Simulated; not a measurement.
Computed with an electronic-structure code, DFT PBE, scalar-relativistic, plane waves, PAW. All cells share a 420 eV cutoff and Γ-centred k meshes spaced about 0.3 Å⁻¹ or finer (0.25 for metals, 2π included). No spin polarisation in the final relaxations.

Temperature and zero-point effects are left out. All come from trial cells, and lower structures may exist.

Task: Which of these relaxed structures of Ti3SiPd is the lowest in energy?
A.

```xyz
5
Lattice="3.4966 0.0000 0.0000 0.0000 3.4966 0.0000 0.0000 0.0000 7.4322" Properties=species:S:1:pos:R:3 pbc="T T T"
Ti    1.7483    1.7483    2.4986
Ti    1.7483    1.7483    4.9336
Ti    0.0000    0.0000    0.0000
Si    0.0000    0.0000    3.7161
Pd    1.7483    1.7483    0.0000
```

B.

```xyz
10
Lattice="4.7651 -4.8772 0.0000 4.7651 4.8772 0.0000 0.0000 0.0000 3.4850" Properties=species:S:1:pos:R:3 pbc="T T T"
Ti    4.7651    3.2971    1.7425
Ti    4.7651   -3.2971    1.7425
Ti    3.0707    0.0000    1.7425
Ti    6.4596    0.0000    1.7425
Ti    2.3826    2.4386    0.0000
Ti    2.3826   -2.4386    0.0000
Si    1.2184    0.0000    0.0000
Si    8.3119    0.0000    0.0000
Pd    4.7651    1.3018    0.0000
Pd    4.7651   -1.3018    0.0000
```

C.

```xyz
5
Lattice="4.5018 0.0000 0.0000 0.0000 4.5018 0.0000 0.0000 0.0000 4.9145" Properties=species:S:1:pos:R:3 pbc="T T T"
Ti    2.2509    0.0000    1.8604
Ti    0.0000    2.2509    1.8604
Ti    2.2509    2.2509    3.5284
Si    2.2509    2.2509    1.0288
Pd    0.0000    0.0000    3.4712
```

Result: B. It has space group Cmmm (No. 65); the next, A, with space group P4/mmm (No. 123), lies 0.53 eV/atom higher. Counting Pd or Ti atoms around Si (for each partner element, those within 1.25 times its shortest distance or 1.15 times the sum of covalent radii, where it is the nearest in units of that sum or under 1.3), the lowest and the next both have Si 8. The lowest holds Si–Si pairs (shortest 2.44 Å); in the next the shortest Si–Si distance is 3.50 Å.

With atoms moved at random, Cmmm came back. Without a clear test, and held by symmetry: P4/mmm and P4mm. Some types were kept out of the candidates beforehand, so the set may lack a known form.

Cost: 6 of the runs behind this (PBE cell relaxation; inputs of 5 to 10 atoms) took 37 s to 13 min of wall time each (median 2.4 min), on one thread of AMD EPYC (Zen 3). Launch command: `dft run input.yaml --threads 1 --pin off --max-ram 2560MiB --backend cpu --events-out ev --progress --plain --runs-dir out`. The hosts were shared with other jobs. The program was a development build.
